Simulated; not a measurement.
All numbers below come from DFT PBE, scalar-relativistic, plane waves, PAW. All cells share a 420 eV cutoff and Γ-centred k meshes spaced at most about 0.3 Å⁻¹ (about 0.25 or finer for metals, 2π included). No spin polarisation.

Temperature and zero-point effects are left out.

Two relaxed structures of Ge₅As:

A.

Space group P6/mmm (No. 191). a = 5.298 Å, b = 5.298 Å, c = 5.187 Å, α = 90.00°, β = 90.00°, γ = 120.00°
```json
{"atom": "Ge", "site": "2c", "symmetry": "-6m2", "x": "0.6667", "y": "0.3333", "z": "0.0000"}
{"atom": "Ge", "site": "3g", "symmetry": "mmm", "x": "0.0000", "y": "0.5000", "z": "0.5000"}
{"atom": "As", "site": "1a", "symmetry": "6/mmm", "x": "0.0000", "y": "0.0000", "z": "0.0000"}
```

B.

Space group R-3m:H (No. 166). a = 5.407 Å, b = 5.407 Å, c = 14.923 Å, α = 90.00°, β = 90.00°, γ = 120.00°
```
atom  site  symmetry       x       y       z
  Ge    6c        3m  0.3333  0.6667  0.0052
  Ge    9d      .2/m  0.8333  0.6667  0.1667
  As    3a       -3m  0.0000  0.0000  0.0000
```

Question: Which is lower in energy, and by how much?

Answer: B is lower, by 57 meV/atom. A has space group P6/mmm (No. 191), 21.0 Å³/atom and no gap on its mesh; B has space group R-3m (No. 166), 21.0 Å³/atom and no gap. Counting Ge atoms around As (those within 1.25 times the shortest such distance or 1.15 times the sum of covalent radii; a plus sign parts nearer from farther groups; the shortest distance is added where it is long for a bond), A has As 6+12 from 3.1 Å and B has As 12 from 2.9 Å. Even the lower one lies +0.43 eV/atom against the reference forms of the elements (uncorrected), so neither is stable at this level. In A, around Ge on a site of symmetry -6m2 lie 9 Ge at 3.01–3.06 Å and 3 As at 3.06 Å; Ge on a site of symmetry mmm is surrounded by 4 Ge at 2.65 Å and 4 Ge at 3.01 Å; As has 6 Ge at 3.06 Å and 12 Ge at 3.71 Å. In B, Ge on a site of symmetry 3m has 6 Ge at 3.00–3.13 Å, 3 As at 3.12 Å and 6 Ge at 3.62 Å; Ge on a site of symmetry 2/m is surrounded by 4 Ge at 2.70 Å, 2 As at 2.94 Å, 2 Ge at 3.00 Å and 4 Ge at 3.62 Å; As has 6 Ge at 2.94 Å and 6 Ge at 3.12 Å. Both come from invented guesses.

Cells relaxed within their symmetry can be saddle points.

The preference for B probably comes from the environment of As rather than from denser packing, since the volumes per atom are equal. In A, As sits between the hexagonal openings of the Ge kagome nets, with those Ge atoms 3.71 Å away. In B the layers are shifted so that As lies over Ge triangles, bringing six Ge to 2.94 Å, while the shortest Ge–Ge contacts lengthen only from 2.65 to 2.70 Å.

Even these contacts are long for two-electron bonds. Both frameworks replace the directional, tetrahedral bonding natural to Ge and the three-bond, lone-pair pattern of As with many weak, delocalised contacts, which plausibly explains the large energy penalty against the elements. The missing gap says little about bonding by itself: each primitive cell holds one formula unit with an odd number of electrons, so without spin polarisation a band must remain partly filled. The ordering doesn't show how either structure compares with As substituted into diamond-type Ge at the same composition.
